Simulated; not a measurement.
The cell of SnTe₂ is invented: Sn between sheets of the Te type, stage 1 (Cmmm, No. 65) (sites filled 1 of 2). A sheet's type names the database crystal that the layer was cut from. The dimensions are guesses.

```
Sn Te
1.0
     3.13584   -3.13584    0.00000
     3.13584    3.13584    0.00000
     0.00000    0.00000    4.80772
Sn Te
1 2
Direct
  0.00000 0.00000 0.50000
  0.75000 0.25000 0.00000
  0.25000 0.75000 0.00000
```

Computed with an electronic-structure code, DFT PBE, scalar-relativistic, plane waves, PAW. Cutoff 420 eV, Gaussian smearing, Γ-centred meshes. Cell and atoms relax first on a coarse mesh and then on a finer one. In between, the cell is made exact in the group found at 0.06 Å. In metals the finer mesh still leaves noise of several meV/atom or more. The steps can't lower the symmetry of their start. No spin polarisation.

A guess keeps its type if space group and coordination stay and the shape of the cell changes little (axis ratios within about 15 %, angles within 6°); the volume may change.

Question: Does it keep its structure type, or change into something else?

Answer: It doesn't keep its type. The symmetry stays Cmmm (No. 65). The volume per atom grows by 12.1 %, from 31.5 to 35.3 Å³. The shortest distance goes from 2.87 Å (Sn–Te) to 3.07 Å (Te–Te). Counting neighbours within 15 % of an atom's shortest distance, the start has Sn 4, Te 6 and the end Sn 4, Te 4. In detail, at the end around Sn lie 4 Te at 3.14 Å; Te is surrounded by 2 Te at 3.07 Å and 2 Sn at 3.14 Å.

```cif
data_structure
_symmetry_space_group_name_H-M 'Cmmm'
_symmetry_Int_Tables_number 65
_cell_length_a 6.0611
_cell_length_b 8.3221
_cell_length_c 4.2042
_cell_angle_alpha 90.000
_cell_angle_beta 90.000
_cell_angle_gamma 90.000
_cell_volume 212.06
loop_
_atom_site_label
_atom_site_type_symbol
_atom_site_symmetry_multiplicity
_atom_site_Wyckoff_symbol
_atom_site_fract_x
_atom_site_fract_y
_atom_site_fract_z
_atom_site_occupancy
Sn1 Sn 2 d 0.00000 0.00000 0.50000 1
Te1 Te 4 i 0.50000 0.77960 0.00000 1
```

Formation energies are uncorrected and refer to the elements' standard structures at the same level. The references include grey tin.

Question: At what energy does it end?

Answer: +0.09 eV/atom. The separate elements lie lower, so it is unstable against them.

The last run used a 10×10×10 mesh for its 3-atom cell and Gaussian smearing of 0.10 eV. These runs have no spin–orbit coupling, which can matter for Te. The reference form of Te is held partly by dispersion forces, which this level lacks. A structure relaxed within its symmetry needn't be a true minimum.

Wall times with 3 atoms in the input, where recorded: PBE single point, 3.2 s; PBE cell relaxation (2 runs), 27 s to 7.5 min each. They ran on one thread of Arm Neoverse V2. Launch command: `dft run input.yaml --threads 1 --pin off --max-ram 2048MiB --backend cpu --events-out ev --progress --plain --runs-dir out`. This isn't a like-for-like benchmark. The hosts were shared with other jobs. The program was a development build.
